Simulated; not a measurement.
A trial cell of TbC4, before relaxation:

```
CELL_PARAMETERS angstrom
-2.19440 2.19440 4.36727
2.19440 -2.19440 4.36727
2.19440 2.19440 -4.36727
ATOMIC_POSITIONS crystal
Tb 0.00000 0.00000 0.00000
C 0.50000 0.00000 0.50000
C 0.00000 0.50000 0.50000
C 0.22770 0.22770 0.00000
C 0.77230 0.77230 0.00000
```

Method: DFT PBE, scalar-relativistic, plane waves, PAW, and for the lanthanide a 4f-in-core norm-conserving potential. Cutoff 690 eV, Gaussian smearing, Γ-centred meshes. Cell and atoms relax first on a coarse mesh and then on a finer one. In between, the cell is made exact in the group found at 0.06 Å. In metals the finer mesh still leaves noise of several meV/atom or more. The steps can't lower the symmetry of their start. No spin polarisation.

A guess keeps its type if space group and coordination stay and the shape of the cell changes little (axis ratios within about 15 %, angles within 6°); the volume may change.

Q: Does it keep its structure type, or change into something else?

A: It doesn't keep its type. The symmetry stays I4/mmm (No. 139). The volume per atom shrinks by 14.3 %, from 16.8 to 14.4 Å³. The shortest distance goes from 1.99 Å (Tb–C) to 1.29 Å (C–C). The ratio c/a of the conventional cell changes by a factor of 0.65. Counting neighbours within 15 % of an atom's shortest distance, the start has C 1/2, Tb 6 and the end C 1/6, Tb 6. In detail, at the end Tb has 6 C at 2.41–2.46 Å; around C on a site of symmetry mmm lie 2 Tb at 2.41 Å and 4 C at 2.49 Å; C on a site of symmetry 4mm has 1 C at 1.29 Å, 1 Tb at 2.46 Å and 4 C at 2.49 Å.

Space group I4/mmm (No. 139). a = 4.819 Å, b = 4.819 Å, c = 6.209 Å, α = 90.00°, β = 90.00°, γ = 90.00°
| atom | site | symmetry | x | y | z |
| --- | --- | --- | --- | --- | --- |
| Tb | 2a | 4/mmm | 0.0000 | 0.0000 | 0.0000 |
| C | 4c | mmm. | 0.0000 | 0.5000 | 0.0000 |
| C | 4e | 4mm | 0.0000 | 0.0000 | 0.3961 |

The zero of energy is the elements' standard structures at the same level; no fitted shifts are applied.

Q: At what energy does it end?

A: +2.29 eV/atom. It can't be a ground state, since the elements alone are lower.

The last run used a 12×12×12 mesh for its 5-atom cell and Gaussian smearing of 0.10 eV. An odd number of valence electrons (the lanthanide is held trivalent, its 4f shell in the core) allows no gap without spin; another valence of the lanthanide, a larger cell or a magnetic state could open one. The reference form of C is held partly by dispersion forces, which this level lacks. A structure relaxed within its symmetry needn't be a true minimum. Another cell of TbC4 relaxed alike, in I4/mmm, lies 1.82 eV/atom lower, so this cell isn't the stable form at this level.

The lanthanide is trivalent by construction, without f bands, f moments or other valences. The reference runs of the other elements, and any phases without the lanthanide, used 420 eV, which shifts energies against them by under 10 meV/atom. The lanthanide's reference is the lowest of its hcp, dhcp and fcc cells.

In counts of neighbours, a slash parts the counts of unlike sites.

Wall-clock times with 5 atoms in the input, where recorded: PBE single point, 6.3 s; PBE cell relaxation (3 runs), 92 s to 5.8 min each. They ran on one thread of Arm Neoverse V1. Launch command: `dft run input.yaml --threads 1 --pin off --max-ram 2560MiB --backend cpu --events-out ev --progress --plain --runs-dir out`. This isn't a like-for-like benchmark. The hosts were shared with other jobs. The program was a development build.
